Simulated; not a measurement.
Theory: DFT PBE, scalar-relativistic, plane waves, PAW. Settings: cutoff 420 eV, Γ-centred meshes spaced at most about 0.3 Å⁻¹ (2π included), Gaussian smearing. No spin polarisation.

All energies are static (0 K, no zero-point motion).

Two relaxed structures of Be2CdTe3:

A. Space group I-4m2 (No. 119), tetragonal, a = 4.172 Å, c = 18.430 Å. Be has 4 Te at 2.48–2.50 Å; Cd has 4 Te at 2.82 Å; around Te on a site of symmetry 2mm lie 2 Be at 2.48 Å and 2 Cd at 2.82 Å; Te on a site of symmetry -4m2 has 4 Be at 2.50 Å.

B. Space group P3m1 (No. 156), trigonal, a = 4.201 Å, c = 10.539 Å. Be on its first site is surrounded by 4 Te at 2.43–2.54 Å; Be on its second site has 4 Te at 2.45–2.54 Å; around Cd lie 4 Te at 2.77–2.82 Å; Te on its first site is surrounded by 1 Be at 2.43 Å and 3 Cd at 2.77 Å; Te on its second site is surrounded by 3 Be at 2.54 Å and 1 Cd at 2.82 Å; 1 more site not described.

**Question.** Which would you expect to be lower, and how large is the difference?

**Answer.** A is lower, by 34 meV/atom. A has Be and Cd ordered on zinc blende sites, space group I-4m2 (No. 119), 26.7 Å³/atom and a gap of 1.81 eV on its mesh; B has Be and Cd ordered on zinc blende sites, space group P3m1 (No. 156), 26.8 Å³/atom and a gap of 1.52 eV. Both come from invented guesses. The lowest form computed isn't among them: it has Be and Cd ordered on wurtzite sites, space group Cmc2_1 (No. 36), 26.4 Å³/atom and lies 30 meV/atom below the best shown.

These runs have no spin–orbit coupling, which can matter for Te. Kohn–Sham gaps at this level usually fall short of measured ones. The missing spin–orbit coupling can work the other way here. Cells relaxed within their symmetry can be saddle points. Some structure types and database cells were kept out of the candidates from the start, so a known form may be missing.
